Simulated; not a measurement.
The calculation used DFT PBE, scalar-relativistic, plane waves, PAW. All cells share a 420 eV cutoff and Γ-centred k meshes spaced at most about 0.3 Å⁻¹ (about 0.25 or finer for metals, 2π included). No spin polarisation.

Each guess is relaxed in cell and atoms at zero pressure, on a coarse mesh first where it starts far from rest and then on a converged one. The steps can't lower the symmetry of the start, but it can rise. Energies are static (0 K, no zero-point motion).

Two unrelaxed guesses for TaH:

Guess 1.

```yaml
crystal:
  lattice:
    - [3.44829, 0.00000, 0.00000]
    - [0.00000, 3.44829, 0.00000]
    - [0.00000, 0.00000, 2.45057]
  atoms:
    - { symbol: Ta, position: [0.00000, 0.00000, 0.00000] }
    - { symbol: H, position: [0.50000, 0.50000, 0.00000] }
```

Guess 2.

```yaml
crystal:
  lattice:
    - [2.64294, 0.00000, 0.00000]
    - [-1.32147, 2.28886, 0.00000]
    - [0.00000, 0.00000, 4.14141]
  atoms:
    - { symbol: Ta, position: [0.00000, 0.00000, 0.50000] }
    - { symbol: H, position: [0.00000, 0.00000, 0.00000] }
```

Problem. Which guess leads to the lower structure, and by how much?

Solution. Guess 1 ends lower, by 0.41 eV/atom. Guess 1: P4/mmm at 14.6 Å³/atom → P4/mmm at 11.5 Å³/atom; Guess 2: P6/mmm at 12.5 Å³/atom → P6/mmm at 13.1 Å³/atom. Counting H atoms around Ta (those within 1.25 times the shortest such distance or 1.15 times the sum of covalent radii, 1.27 where that leaves under three), the end of guess 1 has Ta 4 and the end of guess 2 has Ta 2. End of guess 1. Conventional cell: a = 2.859 Å, c = 2.818 Å. Ta has 4 H at 2.02 Å and 6 Ta at 2.82–2.86 Å; H has 4 Ta at 2.02 Å. End of guess 2. Conventional cell: a = 2.879 Å, c = 3.655 Å. Ta has 2 H at 1.83 Å and 6 Ta at 2.88 Å; around H lie 2 Ta at 1.83 Å.

Ends held by symmetry can be saddle points. Neither end is the lowest form computed: that has space group Cccm (No. 66) and lies 0.46 eV/atom below the better end. Even the lowest of the cells shown lies +0.30 eV/atom against the elements. These runs have no spin–orbit coupling, which can matter for Ta. With hydrogen, zero-point motion can shift such differences by 10 meV/atom or more. Some structure types and database cells were kept out of the candidates from the start, so a known form may be missing.
